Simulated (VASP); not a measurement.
# AlAs in VASP: one cell, several levels of theory

What does VASP give for AlAs (zincblende), under -3.0 % biaxial strain in x and y, free along z, the cell held fixed? Runs: PBE, r2SCAN.

Program: VASP 6.6.1. PAW datasets, plane waves. Calculated at 0 K for a non-magnetic cell.

### Step 1. The structure to begin with

The cell comes from an earlier relaxation with r2SCAN in another program, then strained, with the atoms relaxed again.

It is tetragonal, I-4m2 (No. 119); a = 3.894 Å, c = 5.835 Å in the conventional setting, 22.12 Å³ an atom. Al has 4 As at 2.43 Å; As has 4 Al at 2.43 Å.

The structure in full:

```
CELL_PARAMETERS angstrom
0.00000 2.75376 2.91737
2.75376 0.00000 2.91737
2.75376 2.75376 0.00000
ATOMIC_POSITIONS crystal
Al 0.00000 0.00000 0.00000
As 0.25000 0.25000 0.25000
```

### Step 2. PBE

Input file INCAR:

```
ENCUT = 520.000000
SIGMA = 0.020000
EDIFF = 1.00e-07
GGA = PE
PREC = Accurate
IBRION = -1
ISIF = 2
ISMEAR = -1
NBANDS = 11
NELM = 120
NSW = 0
LASPH = .TRUE.
LCHARG = .FALSE.
LWAVE = .FALSE.
LREAL = .FALSE.
```

Input file KPOINTS:

```
KPOINTS created by Atomic Simulation Environment
0
Gamma
8 8 8
0 0 0
```

Input file KPOINTS_OPT:

```
special points
7
Reciprocal
0.0000000000 0.0000000000 0.0000000000 1
-0.5000000000 -0.5000000000 0.0000000000 1
-0.3750000000 -0.3750000000 0.2500000000 1
-0.3750000000 0.0000000000 0.3750000000 1
0.0000000000 0.0000000000 0.5000000000 1
-0.5000000000 -0.2500000000 0.2500000000 1
0.0000000000 0.5000000000 0.5000000000 1
```

Input file POSCAR:

```
Al As
 1.0000000000000000
     0.0000000000000000    2.7537568984999998    2.9173748616999999
     2.7537568984999998    0.0000000000000000    2.9173748616999999
     2.7537568984999998    2.7537568984999998    0.0000000000000000
 Al  As
   1   1
Cartesian
  0.0000000000000000  0.0000000000000000  0.0000000000000000
  1.3768784492499999  1.3768784492499999  1.4586874308499997
```

The run uses the recommended PBE PAW datasets (8 valence electrons a neutral cell).

Launch:

```console
mpirun -np 1 vasp_std
```

Standard output, without the iteration lines:

```text
POSCAR found type information on POSCAR AlAs
 POSCAR found :  2 types and       2 ions
 LDA part: xc-table for (Slater+PW92), standard interpolation
 POSCAR, INCAR and KPOINTS ok, starting setup
 FFT: planning ... GRIDC
 FFT: planning ... GRID_SOFT
 FFT: planning ... GRID
 WAVECAR not read
 entering main loop
 Start KPOINTS_OPT (optional k-point list driver)
k-point batch [1-7\7]
```

OSZICAR:

```text
N       E                     dE             d eps       ncg     rms          rms(c)
DAV:   1     0.136797243496E+02    0.13680E+02   -0.28967E+03  1298   0.536E+02
DAV:   2    -0.855654658129E+01   -0.22236E+02   -0.20833E+02  1640   0.891E+01
DAV:   3    -0.955224826161E+01   -0.99570E+00   -0.99361E+00  1668   0.184E+01
DAV:   4    -0.955999907496E+01   -0.77508E-02   -0.77502E-02  1501   0.193E+00
DAV:   5    -0.956014444010E+01   -0.14537E-03   -0.14536E-03  1627   0.262E-01    0.330E+00
DAV:   6    -0.936488198407E+01    0.19526E+00   -0.33078E-01  1421   0.210E+00    0.192E+00
DAV:   7    -0.932887630605E+01    0.36006E-01   -0.17431E-01  1517   0.165E+00    0.688E-01
DAV:   8    -0.932938449361E+01   -0.50819E-03   -0.11267E-02  1456   0.503E-01    0.108E-01
DAV:   9    -0.932949674314E+01   -0.11225E-03   -0.40586E-04  1577   0.117E-01    0.582E-02
DAV:  10    -0.932961329828E+01   -0.11656E-03   -0.15105E-04  1455   0.665E-02    0.679E-03
DAV:  11    -0.932961731745E+01   -0.40192E-05   -0.17626E-05  1594   0.188E-02    0.588E-03
DAV:  12    -0.932961713938E+01    0.17807E-06   -0.22736E-06  1500   0.703E-03    0.200E-03
DAV:  13    -0.932961729179E+01   -0.15241E-06   -0.10915E-07  1185   0.189E-03    0.132E-03
DAV:  14    -0.932961728340E+01    0.83929E-08   -0.45645E-08   809   0.101E-03
   1 F= -.93296173E+01 E0= -.93296173E+01  d E =-.430468E-11
       N       E                     dE             ncg
DAV:   1     0.633743951471E+03   -0.14831E+04      154
DAV:   2     0.471819258628E+03   -0.16192E+03      183
DAV:   3     0.465618167265E+03   -0.62011E+01      205
DAV:   4     0.465589277611E+03   -0.28890E-01      200
DAV:   5     0.465588867022E+03   -0.41059E-03      195
DAV:   6     0.465588855788E+03   -0.11234E-04      216
DAV:   7     0.465588855466E+03   -0.32138E-06      192
DAV:   8     0.465588855457E+03   -0.94110E-08      181
```

The lines after F= are the extra pass for the points of KPOINTS_OPT, at fixed density; their E is not a total energy.

Parts of OUTCAR:

```text
k-points           NKPTS =     59   k-points in BZ     NKDIM =     59   number of bands    NBANDS=     11

   NELECT =       8.0000    total number of electrons

   dimension x,y,z NGX =    30 NGY =   30 NGZ =   30
   dimension x,y,z NGXF=    60 NGYF=   60 NGZF=   60

  energy-cutoff  :      520.00
  volume of cell :       44.25
      direct lattice vectors                 reciprocal lattice vectors
     0.000000000  2.753756898  2.917374862    -0.181570131  0.181570131  0.171386957
     2.753756898  0.000000000  2.917374862     0.181570131 -0.181570131  0.171386957
     2.753756898  2.753756898  0.000000000     0.181570131  0.181570131 -0.171386957

 k-points in reciprocal lattice and weights: KPOINTS created by Atomic Simulation Env
   0.00000000  0.00000000  0.00000000       0.002
   0.12500000  0.00000000  0.00000000       0.016
   0.25000000  0.00000000  0.00000000       0.016
   0.37500000  0.00000000  0.00000000       0.016
   0.50000000  0.00000000  0.00000000       0.008
   0.12500000  0.12500000  0.00000000       0.004
   0.25000000  0.12500000  0.00000000       0.016
   0.37500000  0.12500000  0.00000000       0.016
[... 51 more k-points ...]

 E-fermi :   4.6231

 k-point     1 :       0.0000    0.0000    0.0000
  band No.  band energies     occupation
      1      -7.8978      2.00000
      2       3.8971      2.00000
      3       4.2131      2.00000
      4       4.2131      2.00000
      5       6.3337      0.00000
      6       8.4205      0.00000
      7       8.4205      0.00000
      8       8.5056      0.00000
      9      12.5760      0.00000
     10      13.1152      0.00000
     11      13.7133      0.00000

 k-point     2 :       0.1250    0.0000    0.0000
  band No.  band energies     occupation
      1      -7.7395      2.00000
      2       2.6671      2.00000
      3       3.8185      2.00000
      4       4.0753      2.00000
      5       7.0373      0.00000
      6       8.6476      0.00000
      7       8.7200      0.00000
      8       8.9807      0.00000
      9      12.1023      0.00000
     10      12.9662      0.00000
     11      13.8331      0.00000

 k-point     3 :       0.2500    0.0000    0.0000
  band No.  band energies     occupation
      1      -7.2991      2.00000
      2       0.6757      2.00000
      3       3.4309      2.00000
      4       3.8048      2.00000
      5       6.7818      0.00000
      6       8.9606      0.00000
      7       9.1730      0.00000
      8      10.6975      0.00000
      9      12.3200      0.00000
     10      12.5931      0.00000
     11      13.6893      0.00000

 k-point     4 :       0.3750    0.0000    0.0000
  band No.  band energies     occupation
      1      -6.7252      2.00000
      2      -0.9163      2.00000
      3       3.1259      2.00000
      4       3.5917      2.00000
      5       6.3988      0.00000
      6       8.7840      0.00000
      7       9.1521      0.00000
      8      11.9215      0.00000
      9      13.6060      0.00000
     10      13.6700      0.00000
     11      14.3769      0.00000

 k-point     5 :       0.5000    0.0000    0.0000
  band No.  band energies     occupation
      1      -6.4154      2.00000
      2      -1.5754      2.00000
      3       3.0149      2.00000
      4       3.5152      2.00000
      5       6.2560      0.00000
      6       8.6662      0.00000
      7       9.0483      0.00000
      8      11.9305      0.00000
      9      15.2517      0.00000
     10      15.5282      0.00000
     11      16.0450      0.00000

 k-point     6 :       0.1250    0.1250    0.0000
  band No.  band energies     occupation
      1      -7.7009      2.00000
      2       2.5608      2.00000
      3       3.7390      2.00000
      4       3.7390      2.00000
      5       7.6903      0.00000
      6       7.9237      0.00000
      7       9.2330      0.00000
      8       9.2330      0.00000
      9      10.9369      0.00000
     10      13.9707      0.00000
     11      14.0995      0.00000

 k-point     7 :       0.2500    0.1250    0.0000
  band No.  band energies     occupation
      1      -7.3647      2.00000
      2       1.1479      2.00000
      3       3.2122      2.00000
      4       3.3843      2.00000
      5       7.6472      0.00000
      6       8.3717      0.00000
      7       9.6427      0.00000
      8       9.9253      0.00000
      9      11.4444      0.00000
     10      13.7758      0.00000
     11      14.9564      0.00000

 k-point     8 :       0.3750    0.1250    0.0000
  band No.  band energies     occupation
      1      -6.8258      2.00000
      2      -0.4073      2.00000
      3       2.5800      2.00000
      4       3.2000      2.00000
      5       7.3978      0.00000
      6       8.4256      0.00000
      7      10.0238      0.00000
      8      10.6845      0.00000
      9      13.2502      0.00000
     10      14.4380      0.00000
     11      14.6162      0.00000

 k-point     9 :       0.5000    0.1250    0.0000
  band No.  band energies     occupation
      1      -6.3710      2.00000
      2      -1.3801      2.00000
      3       2.1391      2.00000
      4       3.2420      2.00000
      5       7.2722      0.00000
      6       8.3368      0.00000
      7       9.6916      0.00000
      8      12.2730      0.00000
      9      13.8431      0.00000
     10      15.4876      0.00000
     11      15.6435      0.00000

 k-point    10 :      -0.3750    0.1250    0.0000
  band No.  band energies     occupation
      1      -6.4509      2.00000
      2      -1.1956      2.00000
      3       2.0017      2.00000
      4       3.4856      2.00000
      5       7.3369      0.00000
      6       8.5932      0.00000
      7       9.4585      0.00000
      8      12.0054      0.00000
      9      13.2618      0.00000
     10      13.9736      0.00000
     11      16.1584      0.00000

 k-point    11 :      -0.2500    0.1250    0.0000
  band No.  band energies     occupation
      1      -6.9687      2.00000
      2       0.0369      2.00000
      3       2.2125      2.00000
      4       3.8382      2.00000
      5       7.5921      0.00000
      6       8.9630      0.00000
      7       9.2870      0.00000
      8      10.5089      0.00000
      9      11.8561      0.00000
     10      13.9097      0.00000
     11      15.2424      0.00000

[... the tables of k-points 12 to 59 left out ...]

  Total        1.6240793      1.6240793      0.6589219      0.0000000      0.0000000     -0.0000000
  in kB       58.8090784     58.8090784     23.8600351      0.0000000      0.0000000     -0.0000000
  external PRESSURE =      47.1593973 kB  Pullay stress =       0.0000000 kB

 POSITION                                       TOTAL-FORCE (eV/Angst)
 -----------------------------------------------------------------------------------
      0.00000      0.00000      0.00000         0.000000      0.000000      0.000000
      1.37688      1.37688      1.45869        -0.000000     -0.000000     -0.000000
 -----------------------------------------------------------------------------------
    total drift:                               -0.000000     -0.000000     -0.000000

  FREE ENERGIE OF THE ION-ELECTRON SYSTEM (eV)
  ---------------------------------------------------
  free  energy   TOTEN  =        -9.3296172834 eV

  energy  without entropy=       -9.3296172834  energy(sigma->0) =       -9.32961728
```

Wall time 36 s (1 MPI rank of Intel Xeon Platinum 8488C, shared host); peak memory 0.2 GiB.

The levels at the points of KPOINTS_OPT are read from vasprun.xml.

Levels at the named points, in eV from the top of band v (v: the last filled band by count, c: the next):

```csv
point,v−1,v,c,c+1
Γ,0.00,0.00,2.12,4.21
X,-2.06,-2.06,1.49,2.55
U,-3.61,-1.67,2.41,5.39
K,-3.61,-2.09,1.98,4.69
L,-1.20,-0.70,2.04,4.45
W,-3.36,-3.01,4.39,5.70
```

The PBE gap is 1.19 eV and indirect (Γ to (0.00, 0.50, 0.50)), with 2.12 eV as the least direct one. Pressure: 4.72 GPa; the forces vanish within 0.01 eV/Å.

[end of part 1 of 2]
